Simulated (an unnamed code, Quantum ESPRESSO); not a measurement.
# Charging Co(0001), 4 layers, one monolayer of Cl on fcc sites, part 4 of 7

How does the Fermi level of Co(0001), 4 layers, one monolayer of Cl on fcc sites move as charge is added against a counter-electrode?

Quantum ESPRESSO 7.5; plane-wave DFT, PBE, GBRV ultrasoft pseudopotentials; geometry by the unnamed code with PAW datasets.

So far. Step 5 (Self-consistent run): The run needed 35 iterations to bring the estimated error under 1e-08 Ry. The cell keeps a moment of 3.4 μB; the absolute moment is much larger, so some atoms point against the others, which may be a metastable state. Step 5 (Self-consistent run): The electrode's potential over the Fermi level goes from 2.992 to 4.311 eV, the far face's from 5.018 to 5.026 eV.

### Step 6. Self-consistent run: charge 0.0082 e

q3.in reads:

```
&control
  prefix = 'q3'
  outdir = './out'
  pseudo_dir = './pseudo'
  calculation = 'scf'
  tprnfor = .true.
/
&system
  ibrav = 0
  nat = 5
  ntyp = 2
  ecutwfc = 40
  ecutrho = 200
  occupations = 'smearing'
  smearing = 'mv'
  degauss = 0.02
  assume_isolated = 'esm'
  esm_bc = 'bc3'
  tot_charge = 0.0082
  nspin = 2
  starting_magnetization(1) = 0.28
/
&electrons
  conv_thr = 1e-08
  mixing_beta = 0.4
  electron_maxstep = 120
  mixing_mode = 'local-TF'
  startingpot = 'file'
/
ATOMIC_SPECIES
  Co  58.9332  co_pbe_v1.2.uspp.F.UPF
  Cl  35.4500  cl_pbe_v1.4.uspp.F.UPF
CELL_PARAMETERS angstrom
  2.51000000000061 0.00000000000000 0.00000000000000
  1.25500000000031 2.17372376349947 0.00000000000000
  0.00000000000000 0.00000000000000 24.10683000000000
ATOMIC_POSITIONS crystal
  Co  0.666666666667 0.666666666667 -0.079897732520
  Co  -0.000000000000 -0.000000000000 0.004543481880
  Co  0.666666666667 0.666666666667 0.088555014812
  Co  -0.000000000000 -0.000000000000 0.170317720281
  Cl  0.333333333333 0.333333333333 0.255773200178
K_POINTS automatic
  12 12 1 0 0 0
```

The run is started by

```bash
> cp -r out/q2.save out/q3.save
> OMP_NUM_THREADS=1 mpirun -n 4 pw.x -nk 4 -in q3.in > q3.out
```

Output:

```text
[banner, memory and clock lines left out]
Program PWSCF v.7.5 starts
[...]
Message from routine setup:
[...]
number of electrons       =        74.99
     number of Kohn-Sham states=           45
     kinetic-energy cutoff     =      40.0000  Ry
     charge density cutoff     =     200.0000  Ry
[...]
number of k points=    19  Marzari-Vanderbilt smearing, width (Ry)=  0.0200
[...]
Dense  grid:    42589 G-vectors     FFT dimensions: (  24,  24, 216)
[...]
The initial density is read from file :
[...]
negative rho (up, down):  7.181E-03 7.394E-03
     Starting wfcs are   56 randomized atomic wfcs
[...]
negative rho (up, down):  6.881E-03 7.037E-03
[...]
estimated scf accuracy    <       3.43226272 Ry
     total magnetization       =     2.44 Bohr mag/cell
     absolute magnetization    =     6.92 Bohr mag/cell
[...]
negative rho (up, down):  6.892E-03 7.072E-03
[...]
estimated scf accuracy    <       3.77614941 Ry
     total magnetization       =     4.67 Bohr mag/cell
     absolute magnetization    =     7.15 Bohr mag/cell
[...]
negative rho (up, down):  7.167E-03 7.334E-03
[...]
estimated scf accuracy    <       0.79167824 Ry
     total magnetization       =     2.87 Bohr mag/cell
     absolute magnetization    =     7.19 Bohr mag/cell
[...]
negative rho (up, down):  7.328E-03 7.501E-03
[...]
estimated scf accuracy    <       0.05585257 Ry
     total magnetization       =     3.25 Bohr mag/cell
     absolute magnetization    =     7.27 Bohr mag/cell
[...]
negative rho (up, down):  7.417E-03 7.599E-03
[...]
estimated scf accuracy    <       0.00880201 Ry
     total magnetization       =     3.33 Bohr mag/cell
     absolute magnetization    =     7.29 Bohr mag/cell
[...]
negative rho (up, down):  7.378E-03 7.573E-03
[...]
estimated scf accuracy    <       0.00814407 Ry
     total magnetization       =     3.43 Bohr mag/cell
     absolute magnetization    =     7.31 Bohr mag/cell
[...]
negative rho (up, down):  7.302E-03 7.507E-03
[...]
estimated scf accuracy    <       0.01170420 Ry
     total magnetization       =     3.42 Bohr mag/cell
     absolute magnetization    =     7.33 Bohr mag/cell
[...]
negative rho (up, down):  7.238E-03 7.461E-03
[...]
estimated scf accuracy    <       0.00934022 Ry
     total magnetization       =     3.44 Bohr mag/cell
     absolute magnetization    =     7.33 Bohr mag/cell
[...]
negative rho (up, down):  7.156E-03 7.378E-03
[...]
estimated scf accuracy    <       0.00578593 Ry
     total magnetization       =     3.43 Bohr mag/cell
     absolute magnetization    =     7.34 Bohr mag/cell
[...]
negative rho (up, down):  7.170E-03 7.392E-03
[...]
estimated scf accuracy    <       0.00034844 Ry
     total magnetization       =     3.40 Bohr mag/cell
     absolute magnetization    =     7.33 Bohr mag/cell
[...]
negative rho (up, down):  7.165E-03 7.388E-03
[...]
estimated scf accuracy    <       0.00025603 Ry
     total magnetization       =     3.39 Bohr mag/cell
     absolute magnetization    =     7.33 Bohr mag/cell
[...]
negative rho (up, down):  7.141E-03 7.369E-03
[...]
estimated scf accuracy    <       0.00019801 Ry
     total magnetization       =     3.39 Bohr mag/cell
     absolute magnetization    =     7.33 Bohr mag/cell
[...]
negative rho (up, down):  7.138E-03 7.368E-03
[...]
estimated scf accuracy    <       0.00008154 Ry
     total magnetization       =     3.39 Bohr mag/cell
     absolute magnetization    =     7.33 Bohr mag/cell
[...]
negative rho (up, down):  7.172E-03 7.401E-03
[...]
estimated scf accuracy    <       0.00022758 Ry
     total magnetization       =     3.39 Bohr mag/cell
     absolute magnetization    =     7.33 Bohr mag/cell
[...]
negative rho (up, down):  7.169E-03 7.399E-03
[...]
estimated scf accuracy    <       0.00008840 Ry
     total magnetization       =     3.39 Bohr mag/cell
     absolute magnetization    =     7.33 Bohr mag/cell
[...]
negative rho (up, down):  7.170E-03 7.399E-03
[...]
estimated scf accuracy    <       0.00005906 Ry
     total magnetization       =     3.39 Bohr mag/cell
     absolute magnetization    =     7.33 Bohr mag/cell
[...]
negative rho (up, down):  7.167E-03 7.396E-03
[...]
estimated scf accuracy    <       0.00007591 Ry
     total magnetization       =     3.39 Bohr mag/cell
     absolute magnetization    =     7.33 Bohr mag/cell
[...]
negative rho (up, down):  7.171E-03 7.398E-03
[...]
estimated scf accuracy    <       0.00003612 Ry
     total magnetization       =     3.39 Bohr mag/cell
     absolute magnetization    =     7.33 Bohr mag/cell
[...]
negative rho (up, down):  7.169E-03 7.393E-03
[...]
estimated scf accuracy    <       0.00007362 Ry
     total magnetization       =     3.39 Bohr mag/cell
     absolute magnetization    =     7.33 Bohr mag/cell
[...]
negative rho (up, down):  7.166E-03 7.390E-03
[...]
estimated scf accuracy    <       0.00002841 Ry
     total magnetization       =     3.39 Bohr mag/cell
     absolute magnetization    =     7.33 Bohr mag/cell
[...]
negative rho (up, down):  7.163E-03 7.384E-03
[...]
estimated scf accuracy    <       0.00000943 Ry
     total magnetization       =     3.39 Bohr mag/cell
     absolute magnetization    =     7.33 Bohr mag/cell
[...]
negative rho (up, down):  7.171E-03 7.389E-03
[...]
estimated scf accuracy    <       0.00001226 Ry
     total magnetization       =     3.39 Bohr mag/cell
     absolute magnetization    =     7.33 Bohr mag/cell
[...]
negative rho (up, down):  7.170E-03 7.388E-03
[...]
estimated scf accuracy    <       0.00000073 Ry
     total magnetization       =     3.39 Bohr mag/cell
     absolute magnetization    =     7.33 Bohr mag/cell
[...]
negative rho (up, down):  7.175E-03 7.390E-03
[...]
estimated scf accuracy    <       0.00000154 Ry
     total magnetization       =     3.39 Bohr mag/cell
     absolute magnetization    =     7.33 Bohr mag/cell
[...]
negative rho (up, down):  7.182E-03 7.395E-03
[...]
estimated scf accuracy    <       0.00000017 Ry
     total magnetization       =     3.39 Bohr mag/cell
     absolute magnetization    =     7.33 Bohr mag/cell
[...]
negative rho (up, down):  7.185E-03 7.398E-03
[...]
estimated scf accuracy    <       0.00000030 Ry
     total magnetization       =     3.39 Bohr mag/cell
     absolute magnetization    =     7.33 Bohr mag/cell
[...]
negative rho (up, down):  7.185E-03 7.398E-03
[...]
estimated scf accuracy    <       0.00000003 Ry
     total magnetization       =     3.39 Bohr mag/cell
     absolute magnetization    =     7.33 Bohr mag/cell
[...]
negative rho (up, down):  7.185E-03 7.398E-03
[...]
estimated scf accuracy    <       0.00000001 Ry
     total magnetization       =     3.39 Bohr mag/cell
     absolute magnetization    =     7.33 Bohr mag/cell
[...]
negative rho (up, down):  7.187E-03 7.400E-03
[...]
the Fermi energy is    -5.6344 ev
!    total energy              =   -1227.04642359 Ry
     estimated scf accuracy    <          6.3E-09 Ry
     smearing contrib. (-TS)   =       0.00061562 Ry
     internal energy E=F+TS    =   -1227.04703922 Ry
[...]
one-electron contribution = -123578.29610210 Ry
     hartree contribution      =   61773.15824194 Ry
     xc contribution           =    -140.20431778 Ry
     ewald contribution        =   60718.29513872 Ry
     total magnetization       =     3.39 Bohr mag/cell
     absolute magnetization    =     7.33 Bohr mag/cell
     convergence has been achieved in  29 iterations
     negative rho (up, down):  7.187E-03 7.400E-03
[...]
Total force =     0.039629     Total SCF correction =     0.000474
[...]
```

Read from the output:

| Item | Value |
| --- | --- |
| Fermi energy | -5.634 eV |
| site moments | 1.878, 1.83, 1.576, -1.615, -0.0857 μB |
| vacuum line at the lower end of the cell, over the Fermi level | 5.020 eV |
| slope of the potential above | 0.2723 eV/Å |
| vacuum line at the upper end of the cell, over the Fermi level | 5.634 eV |

The electrode's potential over the Fermi level goes from 4.311 to 5.634 eV, the far face's from 5.026 to 5.020 eV.

### Step 7. Self-consistent run: charge 0.0164 e

q4.in is the input of step 6 with these lines changed:

```diff
@@ -1,3 +1,3 @@
 &control
-  prefix = 'q3'
+  prefix = 'q4'
   outdir = './out'
@@ -18,3 +18,3 @@
   esm_bc = 'bc3'
-  tot_charge = 0.0082
+  tot_charge = 0.0164
   nspin = 2
```

The run is started by

```bash
> cp -r out/q3.save out/q4.save
> OMP_NUM_THREADS=1 mpirun -n 4 pw.x -nk 4 -in q4.in > q4.out
```

Output:

```text
[banner, memory and clock lines left out]
Program PWSCF v.7.5 starts
[...]
Message from routine setup:
[...]
number of electrons       =        74.98
     number of Kohn-Sham states=           45
     kinetic-energy cutoff     =      40.0000  Ry
     charge density cutoff     =     200.0000  Ry
[...]
number of k points=    19  Marzari-Vanderbilt smearing, width (Ry)=  0.0200
[...]
Dense  grid:    42589 G-vectors     FFT dimensions: (  24,  24, 216)
[...]
The initial density is read from file :
[...]
negative rho (up, down):  7.186E-03 7.399E-03
     Starting wfcs are   56 randomized atomic wfcs
[...]
negative rho (up, down):  6.801E-03 6.969E-03
[...]
estimated scf accuracy    <       3.47700684 Ry
     total magnetization       =     2.44 Bohr mag/cell
     absolute magnetization    =     6.92 Bohr mag/cell
[...]
negative rho (up, down):  6.867E-03 7.048E-03
[...]
estimated scf accuracy    <       3.84155756 Ry
     total magnetization       =     4.67 Bohr mag/cell
     absolute magnetization    =     7.15 Bohr mag/cell
[...]
negative rho (up, down):  7.102E-03 7.273E-03
[...]
estimated scf accuracy    <       0.72939828 Ry
     total magnetization       =     2.89 Bohr mag/cell
     absolute magnetization    =     7.20 Bohr mag/cell
[...]
negative rho (up, down):  7.239E-03 7.418E-03
[...]
estimated scf accuracy    <       0.05266733 Ry
     total magnetization       =     3.25 Bohr mag/cell
     absolute magnetization    =     7.27 Bohr mag/cell
[...]
negative rho (up, down):  7.342E-03 7.530E-03
[...]
estimated scf accuracy    <       0.00694551 Ry
     total magnetization       =     3.34 Bohr mag/cell
     absolute magnetization    =     7.29 Bohr mag/cell
[...]
negative rho (up, down):  7.336E-03 7.535E-03
[...]
estimated scf accuracy    <       0.00498391 Ry
     total magnetization       =     3.42 Bohr mag/cell
     absolute magnetization    =     7.31 Bohr mag/cell
[...]
negative rho (up, down):  7.287E-03 7.495E-03
[...]
estimated scf accuracy    <       0.01119580 Ry
     total magnetization       =     3.42 Bohr mag/cell
     absolute magnetization    =     7.33 Bohr mag/cell
[...]
negative rho (up, down):  7.243E-03 7.466E-03
[...]
estimated scf accuracy    <       0.00803119 Ry
     total magnetization       =     3.43 Bohr mag/cell
     absolute magnetization    =     7.33 Bohr mag/cell
[...]
negative rho (up, down):  7.163E-03 7.387E-03
[...]
estimated scf accuracy    <       0.00577054 Ry
     total magnetization       =     3.43 Bohr mag/cell
     absolute magnetization    =     7.34 Bohr mag/cell
[...]
negative rho (up, down):  7.167E-03 7.390E-03
[...]
estimated scf accuracy    <       0.00058693 Ry
     total magnetization       =     3.40 Bohr mag/cell
     absolute magnetization    =     7.33 Bohr mag/cell
[...]
negative rho (up, down):  7.164E-03 7.387E-03
[...]
estimated scf accuracy    <       0.00023568 Ry
     total magnetization       =     3.39 Bohr mag/cell
     absolute magnetization    =     7.33 Bohr mag/cell
[...]
negative rho (up, down):  7.155E-03 7.382E-03
[...]
estimated scf accuracy    <       0.00016897 Ry
     total magnetization       =     3.39 Bohr mag/cell
     absolute magnetization    =     7.33 Bohr mag/cell
[...]
negative rho (up, down):  7.149E-03 7.378E-03
[...]
estimated scf accuracy    <       0.00011987 Ry
     total magnetization       =     3.40 Bohr mag/cell
     absolute magnetization    =     7.33 Bohr mag/cell
[...]
negative rho (up, down):  7.168E-03 7.396E-03
[...]
estimated scf accuracy    <       0.00021068 Ry
     total magnetization       =     3.39 Bohr mag/cell
     absolute magnetization    =     7.33 Bohr mag/cell
[...]
negative rho (up, down):  7.177E-03 7.405E-03
[...]
estimated scf accuracy    <       0.00006250 Ry
     total magnetization       =     3.39 Bohr mag/cell
     absolute magnetization    =     7.33 Bohr mag/cell
[...]
negative rho (up, down):  7.183E-03 7.412E-03
[...]
estimated scf accuracy    <       0.00002729 Ry
     total magnetization       =     3.39 Bohr mag/cell
     absolute magnetization    =     7.33 Bohr mag/cell
[...]
negative rho (up, down):  7.166E-03 7.394E-03
[...]
estimated scf accuracy    <       0.00003572 Ry
     total magnetization       =     3.39 Bohr mag/cell
     absolute magnetization    =     7.33 Bohr mag/cell
[...]
negative rho (up, down):  7.168E-03 7.394E-03
[...]
estimated scf accuracy    <       0.00004865 Ry
     total magnetization       =     3.39 Bohr mag/cell
     absolute magnetization    =     7.33 Bohr mag/cell
[...]
negative rho (up, down):  7.175E-03 7.401E-03
[...]
estimated scf accuracy    <       0.00004959 Ry
     total magnetization       =     3.39 Bohr mag/cell
     absolute magnetization    =     7.33 Bohr mag/cell
[...]
negative rho (up, down):  7.176E-03 7.396E-03
[...]
estimated scf accuracy    <       0.00001300 Ry
     total magnetization       =     3.39 Bohr mag/cell
     absolute magnetization    =     7.34 Bohr mag/cell
[...]
negative rho (up, down):  7.186E-03 7.401E-03
[...]
estimated scf accuracy    <       0.00001157 Ry
     total magnetization       =     3.39 Bohr mag/cell
     absolute magnetization    =     7.33 Bohr mag/cell
[...]
negative rho (up, down):  7.186E-03 7.401E-03
[...]
estimated scf accuracy    <       0.00000037 Ry
     total magnetization       =     3.39 Bohr mag/cell
     absolute magnetization    =     7.34 Bohr mag/cell
[...]
negative rho (up, down):  7.184E-03 7.399E-03
[...]
estimated scf accuracy    <       0.00000018 Ry
     total magnetization       =     3.39 Bohr mag/cell
     absolute magnetization    =     7.34 Bohr mag/cell
[...]
negative rho (up, down):  7.187E-03 7.401E-03
[...]
estimated scf accuracy    <       0.00000016 Ry
     total magnetization       =     3.39 Bohr mag/cell
     absolute magnetization    =     7.34 Bohr mag/cell
[...]
negative rho (up, down):  7.187E-03 7.400E-03
[...]
estimated scf accuracy    <       0.00000008 Ry
     total magnetization       =     3.39 Bohr mag/cell
     absolute magnetization    =     7.34 Bohr mag/cell
[...]
negative rho (up, down):  7.186E-03 7.400E-03
[...]
estimated scf accuracy    <       0.00000006 Ry
     total magnetization       =     3.39 Bohr mag/cell
     absolute magnetization    =     7.34 Bohr mag/cell
[...]
negative rho (up, down):  7.188E-03 7.402E-03
[...]
estimated scf accuracy    <       0.00000010 Ry
     total magnetization       =     3.39 Bohr mag/cell
     absolute magnetization    =     7.34 Bohr mag/cell
[...]
negative rho (up, down):  7.191E-03 7.404E-03
[...]
the Fermi energy is    -6.9657 ev
!    total energy              =   -1227.04262430 Ry
     estimated scf accuracy    <          5.0E-09 Ry
     smearing contrib. (-TS)   =       0.00064442 Ry
     internal energy E=F+TS    =   -1227.04326872 Ry
[...]
one-electron contribution = -123570.97512753 Ry
     hartree contribution      =   61765.83502567 Ry
     xc contribution           =    -140.19830558 Ry
     ewald contribution        =   60718.29513872 Ry
     total magnetization       =     3.39 Bohr mag/cell
     absolute magnetization    =     7.34 Bohr mag/cell
     convergence has been achieved in  28 iterations
     negative rho (up, down):  7.191E-03 7.404E-03
[...]
Total force =     0.040189     Total SCF correction =     0.000538
[...]
```

Read from the output:

```
Fermi energy                                                   : -6.966 eV
absolute magnetization                                         : 7.34 μB
site moments                                                   : 1.879, 1.830, 1.576, -1.616, -0.0861 μB
slope of the potential above                                   : 0.5444 eV/Å
vacuum line at the upper end of the cell, over the Fermi level : 6.966 eV
```

The electrode's potential over the Fermi level goes from 5.634 to 6.966 eV, the far face's from 5.020 to 5.020 eV.

(Continued in part 5 of 7.)

[Logs are printed without paths, hosts, clocks, repeated set-up lines and the standing remarks that a program may print on its own settings, such as how far it seeks lower states.]

[Hosts, paths, dates, database ids (printed as entryN), source tags and the programs' standing remarks are cut or masked in the printed files.]

[Maps of the electrostatic potential energy from the unnamed code leave out the sawtooth potential of an applied field or a dipole correction, so their vacuum need not be flat; planar profiles and work functions include it.]
